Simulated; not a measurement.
**Ti3RuO8 (Cmmm) at 2 levels of theory**

One geometry, relaxed with PBE; plane waves with PAW potentials, scalar-relativistic. Collinear spin, ending at -2.0 μB a primitive cell. +U rows take U_eff Ti 4.00 eV on the d shells. Gaps are the least over mesh and band path; pressure is positive in compression.

```cif
data_structure
_symmetry_space_group_name_H-M 'P 1'
_symmetry_Int_Tables_number 1
_cell_length_a 4.6561
_cell_length_b 4.6561
_cell_length_c 5.9393
_cell_angle_alpha 90.000
_cell_angle_beta 90.000
_cell_angle_gamma 90.670
_cell_volume 128.75
loop_
_atom_site_label
_atom_site_type_symbol
_atom_site_fract_x
_atom_site_fract_y
_atom_site_fract_z
_atom_site_occupancy
Ti1 Ti 0.00000 0.00000 0.24780 1
Ti2 Ti 0.00000 0.00000 0.75220 1
Ti3 Ti 0.50000 0.50000 0.00000 1
Ru1 Ru 0.50000 0.50000 0.50000 1
O1 O 0.69842 0.30158 0.24599 1
O2 O 0.69842 0.30158 0.75401 1
O3 O 0.19648 0.19648 0.50000 1
O4 O 0.19468 0.19468 0.00000 1
O5 O 0.30158 0.69842 0.24599 1
O6 O 0.30158 0.69842 0.75401 1
O7 O 0.80352 0.80352 0.50000 1
O8 O 0.80532 0.80532 0.00000 1
```

```
level  cutoff (eV)  k mesh  gap (eV)  pressure (GPa)  largest moment (μB)
  PBE          420   8×8×6         0             0.0                 1.05
```

Q: What comes out on the same cell with PBE+U?

A:
```csv
level,cutoff (eV),k mesh,gap (eV),pressure (GPa),largest moment (μB)
PBE+U,420,8×8×6,0,2.8,1.05
```

The state reached may not be the lowest one.

It was reached by relaxing an invented guess, and it needn't be the stable form of this composition.

Cost: 3 of the runs behind this (inputs of 12 atoms) needed 89 s to 3.7 min of wall time each, on 4 threads of Intel Xeon Platinum 8259CL (Skylake/Cascade Lake). Among them: PBE+U single point, 1.8 min; PBE cell relaxation, 3.7 min. Launch command: `dft run input.yaml --threads 4 --pin off --max-ram 8192MiB --backend cpu --events-out ev --progress --plain --runs-dir out`. Each time covers all that its run computed. The hosts were shared with other jobs. The program was a development build.
